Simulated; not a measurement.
Computed with an electronic-structure code, DFT PBE, scalar-relativistic, plane waves, PAW. All cells share a 420 eV cutoff and Γ-centred k meshes spaced at most about 0.3 Å⁻¹ (2π included). No spin polarisation in the final relaxations.

All energies are static (0 K, no zero-point motion). All come from trial cells, and lower structures may exist.

**Question.** These unrelaxed guesses for Si3GeO8 are each relaxed within their symmetry. Order them by the energy at which they end, lowest first.
A.

```xyz
12
Lattice="4.5969 0.0000 0.0000 0.0000 4.5969 0.0000 0.0000 0.0000 6.5010" Properties=species:S:1:pos:R:3 pbc="T T T"
Si    2.2985    2.2985    0.0000
Si    2.2985    0.0000    1.6253
Si    0.0000    2.2985    4.8758
Ge    0.0000    0.0000    3.2505
O     2.2985    1.1492    0.8126
O     0.0000    3.4477    4.0631
O     3.4477    0.0000    2.4379
O     1.1492    2.2985    5.6884
O     1.1492    0.0000    2.4379
O     3.4477    2.2985    5.6884
O     2.2985    3.4477    0.8126
O     0.0000    1.1492    4.0631
```

B.

```xyz
12
Lattice="4.6692 0.0000 0.0000 0.0000 6.2307 0.0000 0.0000 0.0000 4.7220" Properties=species:S:1:pos:R:3 pbc="T T T"
Si    0.0000    0.0000    0.0000
Si    2.3346    4.6731    2.3610
Si    2.3346    1.5577    2.3610
Ge    0.0000    3.1154    0.0000
O     1.3634    0.0000    1.4355
O     1.3634    3.1154    1.4355
O     3.3058    0.0000    3.2865
O     3.3058    3.1154    3.2865
O     0.9712    4.6731    3.7965
O     0.9712    1.5577    3.7965
O     3.6980    4.6731    0.9255
O     3.6980    1.5577    0.9255
```

C.

```xyz
12
Lattice="4.5322 0.0000 0.0000 0.0000 4.5322 0.0000 0.0000 0.0000 6.6880" Properties=species:S:1:pos:R:3 pbc="T T T"
Si    2.2661    2.2661    3.3440
Si    2.2661    0.0000    5.0160
Si    0.0000    2.2661    1.6720
Ge    0.0000    0.0000    0.0000
O     3.3991    4.0935    5.8520
O     1.1330    1.8274    2.5080
O     1.8274    3.3991    4.1800
O     4.0935    1.1330    0.8360
O     2.7047    1.1330    4.1800
O     0.4387    3.3991    0.8360
O     1.1330    0.4387    5.8520
O     3.3991    2.7047    2.5080
```

**Answer.** C (ends in P-4, 0 meV/atom), A (ends in P-4m2, 41 meV/atom), B (ends in Cmmm, 157 meV/atom).

With atoms moved at random, P-4 came back. Other cells relaxed within their symmetry can be saddle points. Some types were kept out of the candidates beforehand, so the set may lack a known form.

Cost: 3 of the runs behind this (PBE cell relaxation; inputs of 12 atoms) took 59 s to 2.8 min of wall time each, on one thread of Arm Neoverse V1. Launch command: `dft run input.yaml --threads 1 --pin off --max-ram 2560MiB --backend cpu --events-out ev --progress --plain --runs-dir out`. The hosts were shared, and the program was a development build.
